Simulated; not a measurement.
## TlPH₂O₄: ¹⁷O nuclear quadrupole resonance

Cell: a structure deposited in the COD, ions relaxed with PBE at fixed cell.

```
Tl H P O
1.0
     6.51600    0.00000    0.00000
     0.00000    4.51800    0.00000
    -0.43944    0.00000   14.30125
Tl H P O
4 8 4 16
Direct
  0.26497 0.01003 0.13104
  0.73503 0.51003 0.36896
  0.73503 0.98997 0.86896
  0.26497 0.48997 0.63104
  0.75969 0.02324 0.18211
  0.24031 0.52324 0.31789
  0.24031 0.97676 0.81789
  0.75969 0.47676 0.68211
  0.50000 0.50000 0.00000
  0.50000 0.00000 0.50000
  0.00000 0.50000 0.00000
  0.00000 0.00000 0.50000
  0.75873 0.48636 0.12122
  0.24127 0.98636 0.37878
  0.24127 0.51364 0.87878
  0.75873 0.01364 0.62122
  0.66016 0.73019 0.17925
  0.33984 0.23019 0.32075
  0.33984 0.26981 0.82075
  0.66016 0.76981 0.67925
  0.60740 0.34182 0.04837
  0.39260 0.84182 0.45163
  0.39260 0.65818 0.95163
  0.60740 0.15818 0.54837
  0.83359 0.22785 0.18972
  0.16641 0.72785 0.31028
  0.16641 0.77215 0.81028
  0.83359 0.27215 0.68972
  0.95130 0.60970 0.07263
  0.04870 0.10970 0.42737
  0.04870 0.39030 0.92737
  0.95130 0.89030 0.57263
```

Sites (sets of like atoms) are named by element and the number of their first atom in this list.

All values are calculated (DFT, r2SCAN, plane waves and PAW, scalar-relativistic, 500 eV cutoff, Γ-centred 3×5×2 k-points, Fermi–Dirac smearing 0.02 eV), not measured.

¹⁷O: I = 5/2, Q = -25.58 mb (year-2017 value). Static lattice, zero field.

Q: Predict the zero-field ¹⁷O lines of each site.

A: For I = 5/2 and η = 0 the lines are 3|C_Q|/20 and twice that; η pulls their ratio below 2.

| site | atoms | V_zz (10²¹ V/m²) | C_Q (MHz) | η | line frequencies (MHz) |
| --- | --- | --- | --- | --- | --- |
| O17 | 17, 18, 19, 20 | 8.52 | -5.27 | 0.13 | 0.804, 1.58 |
| O21 | 21, 22, 23, 24 | 9.48 | -5.86 | 0.48 | 1.08, 1.69 |
| O25 | 25, 26, 27, 28 | 11.09 | -6.86 | 0.68 | 1.45, 1.91 |
| O29 | 29, 30, 31, 32 | 9.57 | -5.92 | 0.51 | 1.11, 1.70 |

At O17 V_zz points along its bond to P (within 6°). At O25 V_zz runs parallel to the line that joins its two neighbours (within 6°).

The largest force is 0.6 eV/Å, so the atoms aren't at the calculated equilibrium and relaxing them would move these values.

The run behind this (32 atoms in its input) took 62 s of wall time on one thread of Intel Xeon 6975P-C (Granite Rapids). Command: `dft run input.yaml --threads 1 --pin off --max-ram 3072MiB --backend cpu --events-out ev --progress --plain --runs-dir out`. The host was shared with other jobs. The program was a development build.
